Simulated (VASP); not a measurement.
# BaF2 in VASP: one cell, several levels of theory, part 2 of 2

VASP 6.6.1, plane waves, PAW.

## 3. r2SCAN at this geometry

INCAR reads:

```
ENCUT = 520.000000
SIGMA = 0.010000
EDIFF = 1.00e-07
ALGO = Normal
METAGGA = R2SCAN
PREC = Accurate
IBRION = -1
ISIF = 2
ISMEAR = 0
NBANDS = 19
NELM = 120
NSW = 0
LASPH = .TRUE.
LCHARG = .FALSE.
LWAVE = .FALSE.
LREAL = .FALSE.
```

KPOINTS reads:

```
KPOINTS created by Atomic Simulation Environment
0
Gamma
8 8 8
0 0 0
```

KPOINTS_OPT reads:

```
special points
7
Reciprocal
0.0000000000 0.0000000000 0.0000000000 1
0.5000000000 0.0000000000 0.5000000000 1
0.6250000000 0.2500000000 0.6250000000 1
0.3750000000 0.3750000000 0.7500000000 1
0.5000000000 0.5000000000 0.5000000000 1
0.5000000000 0.2500000000 0.7500000000 1
0.2395830000 0.0625000000 -0.1770830000 1
```

POSCAR reads:

```
Ba F
 1.0000000000000000
     0.0000000000000000    3.0971637718000000    3.0971637718000000
     3.2393235890000001    0.0000000000000000    3.0971637718000000
     3.2393235890000001    3.0971637718000000    0.0000000000000000
 Ba  F
   1   2
Cartesian
  0.0000000000000000  0.0000000000000000  0.0000000000000000
  1.6196617944999998  1.5485818859000002  1.5485818859000005
  4.8589853835000012  4.6457456577000009  4.6457456577000009
```

Command:

```bash
$ mpirun -np 1 vasp_std
```

Printed to the terminal (iteration lines stand in OSZICAR):

```text
POSCAR found type information on POSCAR BaF
 POSCAR found :  2 types and       3 ions
 -----------------------------------------------------------------------------
|                                                                             |
|                                                                             |
|     You enforced a specific xc type in the INCAR file but a different       |
|     I HOPE YOU KNOW WHAT YOU ARE DOING!                                     |
|                                                                             |
 -----------------------------------------------------------------------------

 LDA part: xc-table for (None), standard interpolation
 POSCAR, INCAR and KPOINTS ok, starting setup
 FFT: planning ... GRIDC
 FFT: planning ... GRID_SOFT
 FFT: planning ... GRID
 WAVECAR not read
 entering main loop
 Start KPOINTS_OPT (optional k-point list driver)
k-point batch [1-7\7]
```

OSZICAR:

```text
N       E                     dE             d eps       ncg     rms          rms(c)
DAV:   1     0.117582992858E+03    0.11758E+03   -0.13260E+04  2242   0.121E+03
DAV:   2    -0.462503485413E+02   -0.16383E+03   -0.15862E+03  2756   0.268E+02
DAV:   3    -0.541033738590E+02   -0.78530E+01   -0.78216E+01  2964   0.597E+01
DAV:   4    -0.541985737451E+02   -0.95200E-01   -0.95066E-01  2790   0.645E+00
DAV:   5    -0.542007832555E+02   -0.22095E-02   -0.22093E-02  2692   0.720E-01    0.764E+00
DAV:   6    -0.449738049665E+02    0.92270E+01   -0.35141E+00  2547   0.165E+01    0.313E+00
DAV:   7    -0.450264861343E+02   -0.52681E-01   -0.12394E+00  2652   0.789E+00    0.246E+00
DAV:   8    -0.452637874149E+02   -0.23730E+00   -0.16449E+00  2272   0.953E+00    0.334E+00
DAV:   9    -0.450483617259E+02    0.21543E+00   -0.69279E-01  2380   0.577E+00    0.490E-01
DAV:  10    -0.450442386007E+02    0.41231E-02   -0.56784E-02  2508   0.174E+00    0.264E-01
DAV:  11    -0.450441571218E+02    0.81479E-04   -0.34584E-03  2311   0.436E-01    0.981E-02
DAV:  12    -0.450442489795E+02   -0.91858E-04   -0.20266E-04  2425   0.122E-01    0.425E-02
DAV:  13    -0.450442367619E+02    0.12218E-04   -0.14717E-04  2604   0.825E-02    0.144E-02
DAV:  14    -0.450442349182E+02    0.18437E-05   -0.51010E-06  2436   0.177E-02    0.538E-03
DAV:  15    -0.450442345341E+02    0.38418E-06   -0.14779E-06  2598   0.890E-03    0.957E-04
DAV:  16    -0.450442344857E+02    0.48332E-07   -0.12166E-07  1904   0.269E-03
   1 F= -.45044234E+02 E0= -.45044234E+02  d E =-.167976E-19
       N       E                     dE             ncg
DAV:   1     0.145088028049E+04   -0.54828E+04      266
DAV:   2     0.327354675246E+03   -0.11235E+04      345
DAV:   3     0.270681430115E+03   -0.56673E+02      310
DAV:   4     0.269530948196E+03   -0.11505E+01      346
DAV:   5     0.269507713074E+03   -0.23235E-01      315
DAV:   6     0.269506788867E+03   -0.92421E-03      373
DAV:   7     0.269506748324E+03   -0.40543E-04      315
DAV:   8     0.269506745961E+03   -0.23629E-05      274
DAV:   9     0.269506745952E+03   -0.89531E-08      225
```

Parts of OUTCAR:

```text
k-points           NKPTS =     59   k-points in BZ     NKDIM =     59   number of bands    NBANDS=     19

   NELECT =      24.0000    total number of electrons

   dimension x,y,z NGX =    36 NGY =   36 NGZ =   36
   dimension x,y,z NGXF=    72 NGYF=   72 NGZF=   72

  energy-cutoff  :      520.00
  volume of cell :       62.15
      direct lattice vectors                 reciprocal lattice vectors
     0.000000000  3.097163772  3.097163772    -0.154353212  0.161438024  0.161438024
     3.239323589  0.000000000  3.097163772     0.154353212 -0.161438024  0.161438024
     3.239323589  3.097163772  0.000000000     0.154353212  0.161438024 -0.161438024

 k-points in reciprocal lattice and weights: KPOINTS created by Atomic Simulation Env
   0.00000000  0.00000000  0.00000000       0.002
   0.12500000 -0.00000000 -0.00000000       0.016
   0.25000000 -0.00000000 -0.00000000       0.016
   0.37500000  0.00000000  0.00000000       0.016
   0.50000000 -0.00000000 -0.00000000       0.008
   0.12500000  0.12500000  0.00000000       0.008
   0.25000000  0.12500000  0.00000000       0.031
   0.37500000  0.12500000  0.00000000       0.031
[... 51 more k-points ...]

 E-fermi :  -2.6481

 k-point     1 :       0.0000    0.0000    0.0000
  band No.  band energies     occupation
      1     -26.5062      2.00000
      2     -22.7597      2.00000
      3     -22.7012      2.00000
      4     -10.9272      2.00000
      5     -10.9272      2.00000
      6     -10.9218      2.00000
      7      -4.1039      2.00000
      8      -4.1039      2.00000
      9      -4.0650      2.00000
     10      -2.8832      2.00000
     11      -2.7561      2.00000
     12      -2.7561      2.00000
     13       4.3826      0.00000
     14       6.7995      0.00000
     15       7.1838      0.00000
     16       8.8691      0.00000
     17       9.2956      0.00000
     18       9.2956      0.00000
     19      12.8467      0.00000

 k-point     2 :       0.1250   -0.0000   -0.0000
  band No.  band energies     occupation
      1     -26.4787      2.00000
      2     -22.7721      2.00000
      3     -22.7336      2.00000
      4     -10.9578      2.00000
      5     -10.9448      2.00000
      6     -10.9392      2.00000
      7      -4.0403      2.00000
      8      -4.0281      2.00000
      9      -3.9405      2.00000
     10      -2.9350      2.00000
     11      -2.8199      2.00000
     12      -2.7833      2.00000
     13       4.7149      0.00000
     14       6.8126      0.00000
     15       7.1326      0.00000
     16       8.8070      0.00000
     17       9.2011      0.00000
     18       9.3014      0.00000
     19      12.4163      0.00000

 k-point     3 :       0.2500   -0.0000   -0.0000
  band No.  band energies     occupation
      1     -26.4099      2.00000
      2     -22.8330      2.00000
      3     -22.7844      2.00000
      4     -11.0280      2.00000
      5     -10.9866      2.00000
      6     -10.9788      2.00000
      7      -3.8986      2.00000
      8      -3.8878      2.00000
      9      -3.5934      2.00000
     10      -3.1126      2.00000
     11      -2.8775      2.00000
     12      -2.8457      2.00000
     13       5.4889      0.00000
     14       6.8532      0.00000
     15       7.0320      0.00000
     16       8.4848      0.00000
     17       9.1845      0.00000
     18       9.3228      0.00000
     19      11.4480      0.00000

 k-point     4 :       0.3750    0.0000    0.0000
  band No.  band energies     occupation
      1     -26.3374      2.00000
      2     -22.9221      2.00000
      3     -22.8111      2.00000
      4     -11.0939      2.00000
      5     -11.0272      2.00000
      6     -11.0148      2.00000
      7      -3.7890      2.00000
      8      -3.7382      2.00000
      9      -3.2880      2.00000
     10      -3.2291      2.00000
     11      -2.9015      2.00000
     12      -2.8901      2.00000
     13       6.2735      0.00000
     14       6.9047      0.00000
     15       6.9569      0.00000
     16       7.8605      0.00000
     17       9.3086      0.00000
     18       9.3570      0.00000
     19      11.3264      0.00000

 k-point     5 :       0.5000   -0.0000   -0.0000
  band No.  band energies     occupation
      1     -26.3062      2.00000
      2     -22.9612      2.00000
      3     -22.8211      2.00000
      4     -11.1200      2.00000
      5     -11.0436      2.00000
      6     -11.0288      2.00000
      7      -3.7505      2.00000
      8      -3.6781      2.00000
      9      -3.3416      2.00000
     10      -3.0879      2.00000
     11      -2.9216      2.00000
     12      -2.8864      2.00000
     13       6.7993      0.00000
     14       6.9319      0.00000
     15       7.0043      0.00000
     16       7.1992      0.00000
     17       9.3760      0.00000
     18       9.3899      0.00000
     19      11.7067      0.00000

 k-point     6 :       0.1250    0.1250    0.0000
  band No.  band energies     occupation
      1     -26.4689      2.00000
      2     -22.7766      2.00000
      3     -22.7437      2.00000
      4     -10.9872      2.00000
      5     -10.9691      2.00000
      6     -10.9160      2.00000
      7      -4.0223      2.00000
      8      -3.9549      2.00000
      9      -3.9325      2.00000
     10      -2.9979      2.00000
     11      -2.8587      2.00000
     12      -2.7366      2.00000
     13       4.8459      0.00000
     14       6.8037      0.00000
     15       7.1218      0.00000
     16       8.9591      0.00000
     17       8.9669      0.00000
     18       9.3496      0.00000
     19      12.9135      0.00000

 k-point     7 :       0.2500    0.1250    0.0000
  band No.  band energies     occupation
      1     -26.4133      2.00000
      2     -22.8143      2.00000
      3     -22.7958      2.00000
      4     -11.0529      2.00000
      5     -11.0181      2.00000
      6     -10.9292      2.00000
      7      -3.8941      2.00000
      8      -3.8341      2.00000
      9      -3.6487      2.00000
     10      -3.2326      2.00000
     11      -2.8629      2.00000
     12      -2.7591      2.00000
     13       5.4366      0.00000
     14       6.7326      0.00000
     15       7.2032      0.00000
     16       8.5530      0.00000
     17       9.1036      0.00000
     18       9.3999      0.00000
     19      12.0627      0.00000

 k-point     8 :       0.3750    0.1250    0.0000
  band No.  band energies     occupation
      1     -26.3413      2.00000
      2     -22.8990      2.00000
      3     -22.8262      2.00000
      4     -11.1104      2.00000
      5     -11.0554      2.00000
      6     -10.9784      2.00000
      7      -3.7389      2.00000
      8      -3.6976      2.00000
      9      -3.4150      2.00000
     10      -3.2923      2.00000
     11      -2.8871      2.00000
     12      -2.8209      2.00000
     13       5.9018      0.00000
     14       6.9069      0.00000
     15       7.2171      0.00000
     16       8.1584      0.00000
     17       9.2931      0.00000
     18       9.4480      0.00000
     19      11.4839      0.00000

 k-point     9 :       0.5000    0.1250    0.0000
  band No.  band energies     occupation
      1     -26.2958      2.00000
      2     -22.9543      2.00000
      3     -22.8434      2.00000
      4     -11.1303      2.00000
      5     -11.0613      2.00000
      6     -11.0312      2.00000
      7      -3.6645      2.00000
      8      -3.6229      2.00000
      9      -3.4772      2.00000
     10      -3.0701      2.00000
     11      -2.8971      2.00000
     12      -2.8668      2.00000
     13       6.0730      0.00000
     14       6.9871      0.00000
     15       7.1503      0.00000
     16       7.9970      0.00000
     17       9.4263      0.00000
     18       9.4630      0.00000
     19      11.6703      0.00000

 k-point    10 :      -0.3750    0.1250    0.0000
  band No.  band energies     occupation
      1     -26.3068      2.00000
      2     -22.9416      2.00000
      3     -22.8398      2.00000
      4     -11.1086      2.00000
      5     -11.0542      2.00000
      6     -11.0334      2.00000
      7      -3.6916      2.00000
      8      -3.6431      2.00000
      9      -3.4432      2.00000
     10      -3.1134      2.00000
     11      -2.9629      2.00000
     12      -2.8023      2.00000
     13       6.0430      0.00000
     14       6.8960      0.00000
     15       7.1457      0.00000
     16       8.0349      0.00000
     17       9.3097      0.00000
     18       9.5720      0.00000
     19      11.5707      0.00000

[... the tables of k-points 11 to 59 left out ...]

  Total       -1.2453751     -0.3639682     -0.3639682      0.0000000      0.0000000      0.0000000
  in kB      -32.1068791     -9.3834245     -9.3834245      0.0000000      0.0000000      0.0000000
  external PRESSURE =     -16.9579094 kB  Pullay stress =       0.0000000 kB

 POSITION                                       TOTAL-FORCE (eV/Angst)
 -----------------------------------------------------------------------------------
      0.00000      0.00000      0.00000         0.000000      0.000000     -0.000000
      1.61966      1.54858      1.54858        -0.000000     -0.000000     -0.000000
      4.85899      4.64575      4.64575         0.000000      0.000000      0.000000
 -----------------------------------------------------------------------------------
    total drift:                                0.000000      0.000000      0.000000

  FREE ENERGIE OF THE ION-ELECTRON SYSTEM (eV)
  ---------------------------------------------------
  free  energy   TOTEN  =       -45.0442344857 eV

  energy  without entropy=      -45.0442344857  energy(sigma->0) =      -45.04423449
```

Hardware: 1 MPI rank of Intel Xeon 6975P-C, shared host.

The levels at the points of KPOINTS_OPT are read from vasprun.xml.

Levels at the named points, in eV from the top of band v (v: the last filled band by count, c: the next):

```csv
point,v−1,v,c,c+1
Γ,-0.05,-0.05,7.09,9.51
X,-0.24,-0.07,7.56,9.70
U,-0.19,-0.12,7.83,10.01
K,-0.19,-0.12,7.83,10.01
L,-0.22,-0.18,9.50,9.64
W,-0.21,-0.11,7.75,10.38
```

r2SCAN gives an indirect gap of 7.09 eV, from (0.24, 0.06, -0.18) to Γ; the least direct gap is 7.14 eV. The pressure is -1.70 GPa; the forces vanish within 0.01 eV/Å.

## 4. What came out

This closing draws on all 2 parts.

```
 level  gap (eV)  pressure (GPa)  unnamed: gap (eV)  unnamed: pressure (GPa)
   PBE      6.51           -0.17              6.58                   -1.06
r2SCAN      7.09           -1.70              7.16                   -2.50
```

**Reading.** The gap runs from 6.51 eV (PBE) to 7.09 eV (r2SCAN). Spin-orbit coupling is left out, though the cell holds Ba (Z = 56). At this one volume the pressure spans -1.7 GPa (r2SCAN) to -0.2 GPa (PBE): PBE wants the largest cell and r2SCAN the smallest. The two programs agree on the gap within 0.08 eV, far less than the spread between functionals. The two codes have different PAW datasets and cutoffs.

Wall time of the runs with 3 atoms in the input: PBE single point, 32 s; r2SCAN single point, 2.1 min. They ran on one MPI rank of Intel Xeon 6975P-C. Each time covers all that its run computed. The machines were shared with other jobs, which can slow a run.
